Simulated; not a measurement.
This Al₃GaSb₄ structure is the end of a relaxation. The cell was found from a structure generator's guess, not taken from experiment.

All numbers below come from DFT PBE, scalar-relativistic, plane waves, PAW. Cutoff 420 eV, Γ-centred mesh, Gaussian smearing, no spin polarisation.

```
CELL_PARAMETERS angstrom
4.38671 0.00000 0.00000
-2.19335 3.79900 0.00000
0.00000 0.00000 14.44927
ATOMIC_POSITIONS crystal
Al 0.66667 0.33333 0.25019
Al 0.33333 0.66667 0.99988
Al 0.33333 0.66667 0.50025
Ga 0.66667 0.33333 0.75057
Sb 0.66667 0.33333 0.43733
Sb 0.66667 0.33333 0.93731
Sb 0.33333 0.66667 0.18714
Sb 0.33333 0.66667 0.68753
```

Formation energies are uncorrected and refer to the elements' standard structures at the same level.

(1) What space group does it have?

(2) How far does it lie from the elements in energy?

(3) Is it a metal?

Answers

(1) P3m1 (No. 156), with Al and Ga ordered on wurtzite sites. Conventional cell: a = 4.387 Å, c = 14.449 Å. Around Al on its first site lie 4 Sb at 2.69–2.70 Å; around Al on its second site lie 4 Sb at 2.69–2.71 Å; Ga is surrounded by 4 Sb at 2.69–2.70 Å; Sb on its first site has 4 Al at 2.69–2.70 Å; 4 more sites not described.

(2) −0.162 eV/atom. It lies below the elements, which doesn't yet make it stable against other compounds or structures.

(3) No, the gap on the 12×12×4 mesh is 0.39 eV.

The last run used a 12×12×4 mesh (in the run's order of axes) for its 8-atom cell and Gaussian smearing of 0.02 eV. Spin–orbit coupling, which can matter for Sb, is left out. Kohn–Sham gaps at this level usually fall short of measured ones. The missing spin–orbit coupling can work the other way here. Small gaps are read on the mesh alone, and bands can cross between its points. Symmetry constrained the relaxation, so the result can be a saddle point.

Wall time of the runs with 8 atoms in the input, where recorded: PBE single point, 16 s; PBE cell relaxation (2 runs), 3.1 to 8.7 min each. They ran on one thread of Intel Xeon at 2.5 GHz (Skylake/Cascade Lake). Launch command: `dft run input.yaml --threads 1 --pin off --max-ram 2560MiB --backend cpu --events-out ev --progress --plain --runs-dir out`. This isn't a like-for-like benchmark. The hosts were shared with other jobs. The program was a development build.
